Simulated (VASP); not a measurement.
Here is a VASP 6.6.1 calculation.

The input INCAR:

```
ALGO     = Normal         # electronic algorithm
EDIFF    = 1E-6           # SCF threshold, eV
ENCUT    = 520            # plane-wave cutoff, eV
GGA      = PE             # functional
ISIF     = 2              # what is computed and relaxed
ISMEAR   = 0              # smearing method
KPAR     = 8            
LASPH    = T              # aspherical terms in the spheres
LCHARG   = T              # write CHGCAR
LREAL    = F              # projectors in reciprocal space
LVHAR    = T            
LWAVE    = F              # write WAVECAR
NELM     = 60             # most SCF steps
PREC     = Accurate       # precision mode
SIGMA    = 0.05           # smearing width, eV
```

Contents of KPOINTS:

```
k-points
0
Gamma
  7 5 2
```

File POSCAR:

```
InGaAsP
1.0
    4.1203589013      0.0000000000      0.0000000000
    0.0000000000      5.8270674400      0.0000000000
    0.0000000000      0.0000000000     16.4852231252
Ga As In P
4 4 4 4
Direct
    0.0000000000      0.0000000000      0.0000000000
    0.5000000000      0.5000000000      0.1213723162
    0.0000000000      0.0000000000      0.2427446325
    0.5000000000      0.5000000000      0.3641169487
    0.0000000000      0.2500000000      0.1213723162
    0.5000000000      0.7500000000      0.0000000000
    0.0000000000      0.2500000000      0.3641169487
    0.5000000000      0.7500000000      0.2427446325
    0.0000000000      0.0000000000      0.4854892649
    0.5000000000      0.5000000000      0.6141169487
    0.0000000000      0.0000000000      0.7427446325
    0.5000000000      0.5000000000      0.8713723162
    0.0000000000      0.2500000000      0.6141169487
    0.5000000000      0.7500000000      0.4854892649
    0.0000000000      0.2500000000      0.8713723162
    0.5000000000      0.7500000000      0.7427446325
```

Potentials or basis: VASP PAW PBE potentials, release 64 (Ga_d, As, In_d, P).

Run with:

```sh
$ cat potpaw_PBE.64/Ga_d/POTCAR potpaw_PBE.64/As/POTCAR potpaw_PBE.64/In_d/POTCAR potpaw_PBE.64/P/POTCAR > POTCAR
$ mpirun -np 8 vasp_std > vasp.out
```

Question: What does it give for the largest force?

Answer: 1.622 eV/Å.

Question: Estimate the pressure.

Answer: 1.2 GPa.

Stress tensor (GPa, compression positive):
```
 1.20  0.00  0.00
 0.00  1.14 -0.26
 0.00 -0.26  1.32
```

Cost: the VASP run behind this (16 atoms in its input) needed 5.5 min on 8 MPI ranks of Intel Xeon Platinum 8259CL (Skylake/Cascade Lake). The host was shared with other jobs.
